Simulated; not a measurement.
**N started on a Pb site next to Pb started in the widest void in rocksalt PbS, 65 atoms, charge 0**

All numbers come from an electronic-structure code (PAW, plane waves, no spin–orbit coupling) at the single k point (¼, ¼, ¼) without its symmetry partners. The atoms were relaxed with PBEsol in a fixed cell; other functionals are single points on those atoms unless said otherwise. The valence top and gap of the host come from its small cell on a dense mesh, with the band extrema sought between the mesh points, lined up by the mean potential, PBEsol gap 0.19 eV, HSE06 gap 0.71 eV.

Cell: a = 11.800 Å, b = 11.800 Å, c = 11.800 Å, α = 90.00°, β = 90.00°, γ = 90.00°.

Nearest atoms after relaxation, from the placed atom (for vacancies from the middle of the vacant sites): S at 1.65 Å, Pb at 2.40 Å, Pb at 2.40 Å, Pb at 2.48 Å, S at 3.42 Å, S at 3.51 Å, S at 3.51 Å.

Chemical potentials μ are those of reference phases of the elements at zero temperature by the same functional (the usual solids, diamond for C, grey Sn, and the molecules H2, N2, O2, F2, Cl2, Br2 and S8).

```tsv
functional	E(defect) − E(host) − Σ nμ + q·E_VBM (eV)	monopole (eV)	alignment (eV)	formation energy at E_F = VBM (eV)	moment (μB)	wall time, shared host
PBEsol	2.85	0.00	0.00	2.85	1.0	26 s on NVIDIA GB200 (relaxation)
HSE06	3.47	0.00	0.00	3.47	1.0	66 s on NVIDIA GB200
```

HSE06 one-electron levels near the gap (the ten most localised at most), from the host's valence top:

```tsv
level (eV)	spin	filling	atoms sharing it	element of the atom with most weight
0.54	down	0.00	8.5	N
```

All elements are taken at their own reference at once; growth conditions shift these energies, within the limits that competing phases set.

One k point and a cell of this size can leave errors of several tenths of an eV in such numbers.
